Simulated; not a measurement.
# ZnO: equation of state, part 2 of 2

How stiff is ZnO, and at what volume does the pressure vanish? The cell is scaled evenly, atoms carried along, and solved with LAPW, PAW and all-electron datasets made for the crystal.

DFT PBE; a database cell (COD). «Crystal datasets» are all-electron PAW datasets made for this crystal. Earlier steps stand in the parts before.

### Step 7. Volume × 1.02, LAPW

Contents of input.yaml:

```yaml
crystal:
  lattice:
    - [0.0, 2.3298282613, 2.3298282613]
    - [2.3298282613, 0.0, 2.3298282613]
    - [2.3298282613, 2.3298282613, 0.0]
  atoms:
    - { symbol: Zn, position: [0.0, 0.0, 0.0] }
    - { symbol: O, position: [0.75, 0.75, 0.75] }
kpoints:
  mp_grid: { grid: [9, 9, 9] }
scf:
  occupations: { method: fermi_dirac, width: 0.02 }
hamiltonian:
  xc: pbe
  pseudopotentials: { kind: all_electron, lapw: { basis_error: 0.0005 } }
output:
  forces: true
  stress: true
  eigenvalues: true
```

Output, shortened:

```text
LAPW: plane waves up to 10.759 Å⁻¹, error target 5.0e-4 eV per atom; small_component_spin mean_spin; O in spheres of 0.909 Å, 8 of its electrons in bands, Dirac shells []; Zn in spheres of 1.109 Å, 20 of its electrons in bands, Dirac shells []
[...]
Pseudopotentials: kind: all_electron
Pseudopotential: Zn, LAPW, valence charge 20, Koelling and Harmon's equation, gaussian nucleus
Pseudopotential: O, LAPW, valence charge 8, Koelling and Harmon's equation, gaussian nucleus
Functional definition: PBE
[...]
Crystal: 2 atoms, lattice volume = 25.293 Å³
Basis set: ecut = 440.98961112559954 eV, 531 PW (Γ), exchange–correlation at level 2
Bands: 18, of which v1, the nominal top of the filled ones, is band 14 counted from 1 (13 counted from 0)
Symmetry: 24 space group operations
Space group: F-43m (ITA 216), of the structure as read, at distance tolerance 2.9e-5 Å
[...]
SCF iter   8: F=-50921.764394 eV  HF=-50921.764394 eV  |F-HF|=3.04e-9  |Δ(HF+E_count)|=   6.03e-7  Δρ=7.38e-6  dr2=1.83e-8  ethr=7.21e-9  ⟨swp⟩=2.7  Hψ=1783  notcnv=0
[...]
SCF converged after 8 iterations
Free energy (F): -50921.764394 eV
[...]
E sigma→0 (E₀):  -50921.764394 eV
Fermi energy:    8.394163 eV
[...]
--- Forces (eV/Å), atoms counted from 1 ---
  atom   1  Zn     0.00000000    -0.00000000     0.00000000
  atom   2  O     -0.00000000     0.00000000    -0.00000000
[...]
--- Stress (GPa, compression-positive) ---
       -3.339127      -0.000000       0.000000
       -0.000000      -3.339127       0.000000
        0.000000       0.000000      -3.339127
  P = ⅓ Tr σ = -3.3391 GPa (-33.391 kbar)
--- Band table (eV; the first three rows and the last of 35) ---
  k-point 0: bands = ["-496.7190", "-115.3174", "-69.5042", "-69.5042", "-69.5042", "-9.5143", "2.5832", "2.5832", "2.5832", "3.6845", "3.6845", "8.0745", "8.0745", "8.0745", "8.6901", "21.1712", "21.1712", "21.1712"]
[...]
```

It took 13 s on 1 thread, shared host.

Result: pressure -3.34 GPa; gap on the k mesh 0.62 eV (an odd mesh misses the zone boundary).

### Step 8. Volume × 1.02, PAW

input.yaml, as its differences from that of step 7:

```diff
@@ -14,3 +14,3 @@
   xc: pbe
-  pseudopotentials: { kind: all_electron, lapw: { basis_error: 0.0005 } }
+  pseudopotentials: { kind: paw }
 output:
@@ -19 +19,2 @@
   eigenvalues: true
+  efg: { contact_densities: true }
```

Output, shortened:

```text
[...]
[... 4 set-up lines as earlier in the session ...]
[...]
Crystal: 2 atoms, lattice volume = 25.293 Å³
Basis set: ecut = 420 eV, 531 PW (Γ), exchange–correlation on 48×48×48 points (8 copies of the dense FFT grid, shifted against one another)
Bands: 13, of which v1, the nominal top of the filled ones, is band 9 counted from 1 (8 counted from 0)
[... 2 set-up lines as earlier in the session ...]
k-points: 35 of 729 (time reversal used)
[...]
SCF iter   1: F=—  HF=-3886.824352 eV  |F-HF|=—  |Δ(HF+E_count)|=         —  Δρ=6.87e-4  dr2=5.17e-5  ethr=1.77e-3  ⟨swp⟩=5.3  Hψ=2478  notcnv=0
[...]
Fermi energy:    6.653213 eV
[...]
--- Forces (eV/Å), atoms counted from 1 ---
  atom   1  Zn    -0.00000000     0.00000000    -0.00000000
  atom   2  O     -0.00000000     0.00000000     0.00000000
[...]
--- Stress (GPa, compression-positive) ---
       -3.258358       0.000000      -0.000000
       -0.000000      -3.258358       0.000000
       -0.000000       0.000000      -3.258358
  P = ⅓ Tr σ = -3.2584 GPa (-32.584 kbar)
--- PAW observables at the nuclei: V_zz in 10²¹ V/m², potentials from the cell's mean, atoms counted from 1 ---
  atom   1  Zn V_zz =    -0.000000   η = 0.0000   by run symmetry: forbidden
            electrostatic potential = -3943.952466 V   contact ρ = 166590.955845 e/Å³
  atom   2  O  V_zz =    +0.000000   η = 0.0000   by run symmetry: forbidden
            electrostatic potential = -622.957205 V   contact ρ = 2157.374021 e/Å³
--- Band table (eV; the first three rows and the last of 35) ---
  k-point 0: bands = ["-11.2600", "0.8552", "0.8552", "0.8552", "1.9646", "1.9646", "6.3397", "6.3397", "6.3397", "6.9431", "19.4326", "19.4326", "19.4326"]
[...]
```

It took 2.6 s on 1 thread, shared host.

In short: pressure -3.26 GPa; gap on the k mesh 0.60 eV (an odd mesh misses the zone boundary).

### Step 9. Volume × 1.04, LAPW

Contents of input.yaml:

```yaml
crystal:
  lattice:
    - [0.0, 2.3449574401, 2.3449574401]
    - [2.3449574401, 0.0, 2.3449574401]
    - [2.3449574401, 2.3449574401, 0.0]
  atoms:
    - { symbol: Zn, position: [0.0, 0.0, 0.0] }
    - { symbol: O, position: [0.75, 0.75, 0.75] }
kpoints:
  mp_grid: { grid: [9, 9, 9] }
scf:
  occupations: { method: fermi_dirac, width: 0.02 }
hamiltonian:
  xc: pbe
  pseudopotentials: { kind: all_electron, lapw: { basis_error: 0.0005 } }
output:
  forces: true
  stress: true
  eigenvalues: true
```

Output, shortened:

```text
LAPW: plane waves up to 10.684 Å⁻¹, error target 5.0e-4 eV per atom; small_component_spin mean_spin; O in spheres of 0.916 Å, 8 of its electrons in bands, Dirac shells []; Zn in spheres of 1.115 Å, 20 of its electrons in bands, Dirac shells []
[...]
[... 4 set-up lines as earlier in the session ...]
[...]
Crystal: 2 atoms, lattice volume = 25.789 Å³
Basis set: ecut = 434.8643912064485 eV, 531 PW (Γ), exchange–correlation at level 2
Bands: 18, of which v1, the nominal top of the filled ones, is band 14 counted from 1 (13 counted from 0)
[... 1 set-up line as earlier in the session ...]
Space group: F-43m (ITA 216), of the structure as read, at distance tolerance 3.0e-5 Å
[...]
SCF iter   8: F=-50921.750718 eV  HF=-50921.750718 eV  |F-HF|=4.03e-9  |Δ(HF+E_count)|=   8.79e-7  Δρ=7.07e-6  dr2=1.73e-8  ethr=6.95e-9  ⟨swp⟩=2.8  Hψ=1792  notcnv=0
[...]
SCF converged after 8 iterations
Free energy (F): -50921.750718 eV
[...]
E sigma→0 (E₀):  -50921.750718 eV
Fermi energy:    8.079212 eV
[...]
--- Forces (eV/Å), atoms counted from 1 ---
  atom   1  Zn     0.00000000    -0.00000000     0.00000000
  atom   2  O     -0.00000000     0.00000000    -0.00000000
[...]
--- Stress (GPa, compression-positive) ---
       -5.455348      -0.000000      -0.000000
       -0.000000      -5.455348       0.000000
       -0.000000       0.000000      -5.455348
  P = ⅓ Tr σ = -5.4553 GPa (-54.553 kbar)
--- Band table (eV; the first three rows and the last of 35) ---
  k-point 0: bands = ["-496.9895", "-115.6045", "-69.7909", "-69.7909", "-69.7909", "-9.6766", "2.3574", "2.3574", "2.3574", "3.4023", "3.4023", "7.7736", "7.7736", "7.7736", "8.3609", "20.7558", "20.7558", "20.7558"]
[...]
```

It took 14 s on 1 thread, shared host.

Read from it: pressure -5.46 GPa; gap on the k mesh 0.59 eV (an odd mesh misses the zone boundary).

### Step 10. Volume × 1.04, PAW

input.yaml, as its differences from that of step 9:

```diff
@@ -14,3 +14,3 @@
   xc: pbe
-  pseudopotentials: { kind: all_electron, lapw: { basis_error: 0.0005 } }
+  pseudopotentials: { kind: paw }
 output:
@@ -19 +19,2 @@
   eigenvalues: true
+  efg: { contact_densities: true }
```

Output, shortened:

```text
[...]
[... 4 set-up lines as earlier in the session ...]
[...]
Crystal: 2 atoms, lattice volume = 25.789 Å³
Basis set: ecut = 420 eV, 531 PW (Γ), exchange–correlation on 48×48×48 points (8 copies of the dense FFT grid, shifted against one another)
Bands: 13, of which v1, the nominal top of the filled ones, is band 9 counted from 1 (8 counted from 0)
[... 2 set-up lines as earlier in the session ...]
k-points: 35 of 729 (time reversal used)
[...]
SCF iter   1: F=—  HF=-3886.810974 eV  |F-HF|=—  |Δ(HF+E_count)|=         —  Δρ=8.17e-4  dr2=9.52e-5  ethr=1.77e-3  ⟨swp⟩=5.2  Hψ=2476  notcnv=0
[...]
Fermi energy:    6.371308 eV
[...]
--- Forces (eV/Å), atoms counted from 1 ---
  atom   1  Zn    -0.00000000     0.00000000    -0.00000000
  atom   2  O      0.00000000     0.00000000    -0.00000000
[...]
--- Stress (GPa, compression-positive) ---
       -5.382987       0.000000      -0.000000
       -0.000000      -5.382987       0.000000
       -0.000000       0.000000      -5.382987
  P = ⅓ Tr σ = -5.3830 GPa (-53.830 kbar)
--- PAW observables at the nuclei: V_zz in 10²¹ V/m², potentials from the cell's mean, atoms counted from 1 ---
  atom   1  Zn V_zz =    +0.000000   η = 0.0000   by run symmetry: forbidden
            electrostatic potential = -3943.647457 V   contact ρ = 166590.716552 e/Å³
  atom   2  O  V_zz =    +0.000000   η = 0.0000   by run symmetry: forbidden
            electrostatic potential = -622.690443 V   contact ρ = 2157.529691 e/Å³
--- Band table (eV; the first three rows and the last of 35) ---
  k-point 0: bands = ["-11.3891", "0.6624", "0.6624", "0.6624", "1.7149", "1.7149", "6.0715", "6.0715", "6.0715", "6.6472", "19.0503", "19.0503", "19.0503"]
[...]
```

It took 2.3 s on 1 thread, shared host.

Result: pressure -5.38 GPa; gap on the k mesh 0.58 eV (an odd mesh misses the zone boundary).

### Step 11. Volume × 1.04, crystal datasets

input.yaml, as its differences from that of step 10:

```diff
@@ -14,3 +14,3 @@
   xc: pbe
-  pseudopotentials: { kind: paw }
+  pseudopotentials: { kind: all_electron, datasets: crystal }
 output:
```

Output, shortened:

```text
[...]
[... 1 set-up line as earlier in the session ...]
Pseudopotential: Zn, paw, valence charge 20, recommended cutoff 420 eV (normal), Koelling and Harmon's equation, gaussian nucleus
Pseudopotential: O, paw, valence charge 6, recommended cutoff 420 eV (normal), Koelling and Harmon's equation, gaussian nucleus
[... 1 set-up line as earlier in the session ...]
[...]
Crystal: 2 atoms, lattice volume = 25.789 Å³
Basis set: ecut = 420 eV, 531 PW (Γ), exchange–correlation on 48×48×48 points (8 copies of the dense FFT grid, shifted against one another)
Bands: 13, of which v1, the nominal top of the filled ones, is band 9 counted from 1 (8 counted from 0)
[... 2 set-up lines as earlier in the session ...]
k-points: 35 of 729 (time reversal used)
[...]
  atom   1  Zn    -0.00000000     0.00000000    -0.00000000
  atom   2  O     -0.00000000     0.00000000    -0.00000000
[...]
--- Stress (GPa, compression-positive) ---
       -5.455791       0.000000      -0.000000
        0.000000      -5.455791       0.000000
       -0.000000       0.000000      -5.455791
  P = ⅓ Tr σ = -5.4558 GPa (-54.558 kbar)
  It holds what live shells' own plane waves past their cutoff add
--- PAW observables at the nuclei: V_zz in 10²¹ V/m², potentials from the cell's mean, atoms counted from 1 ---
  atom   1  Zn V_zz =    -0.000000   η = 0.0000   by run symmetry: forbidden
            electrostatic potential = -3943.407596 V   contact ρ = 166662.007736 e/Å³
  atom   2  O  V_zz =    -0.000000   η = 0.0000   by run symmetry: forbidden
            electrostatic potential = -622.752734 V   contact ρ = 2158.042900 e/Å³
--- Band table (eV; the first three rows and the last of 35) ---
  k-point 0: bands = ["-9.6764", "2.3577", "2.3577", "2.3577", "3.4026", "3.4026", "7.7738", "7.7738", "7.7738", "8.3611", "20.7559"]
[...]
```

Run time: 7 s. Hardware: 1 thread, shared host.

In short: pressure -5.46 GPa; gap on the k mesh 0.59 eV (an odd mesh misses the zone boundary).

### Step 12. All volumes together

The rows at scale 1 come from earlier runs of the unscaled cell with the same settings.

| method | volume (Å³/atom) | F above the lowest (meV/atom) | pressure (GPa) | gap on the k mesh (eV) |
| --- | --- | --- | --- | --- |
| LAPW | 11.903 | 5.3 | 4.60 | 0.70 |
| LAPW | 12.151 | 0.5 | 1.66 | 0.67 |
| LAPW | 12.399 | 0.0 | -0.98 | 0.64 |
| LAPW | 12.647 | 3.4 | -3.34 | 0.62 |
| LAPW | 12.895 | 10.2 | -5.46 | 0.59 |
| PAW | 11.903 | 5.5 | 4.69 | 0.69 |
| PAW | 12.151 | 0.6 | 1.75 | 0.66 |
| PAW | 12.399 | 0.0 | -0.89 | 0.63 |
| PAW | 12.647 | 3.3 | -3.26 | 0.60 |
| PAW | 12.895 | 10.0 | -5.38 | 0.58 |
| crystal datasets | 11.903 | – | 4.60 | 0.70 |
| crystal datasets | 12.399 | – | -0.98 | 0.64 |
| crystal datasets | 12.895 | – | -5.46 | 0.59 |

### Step 13. Outcome

This closing draws on all 2 parts.

```
                      quantity           value
     equilibrium volume (LAPW)  12.303 Å³/atom
           bulk modulus (LAPW)         129 GPa
its pressure derivative (LAPW)             4.5
      equilibrium volume (PAW)  12.312 Å³/atom
            bulk modulus (PAW)         129 GPa
 its pressure derivative (PAW)             4.4
```

In words: A third-order Birch-Murnaghan fit to the LAPW pressures puts zero pressure at 12.30 Å³/atom, -0.8 % from the given cell, with a bulk modulus of 129 GPa. PAW's volume lies +0.07 % and its modulus -0.1 % from LAPW's. The gap goes from 0.70 eV at the smallest volume to 0.59 eV at the largest. No thermal or zero-point expansion is included.
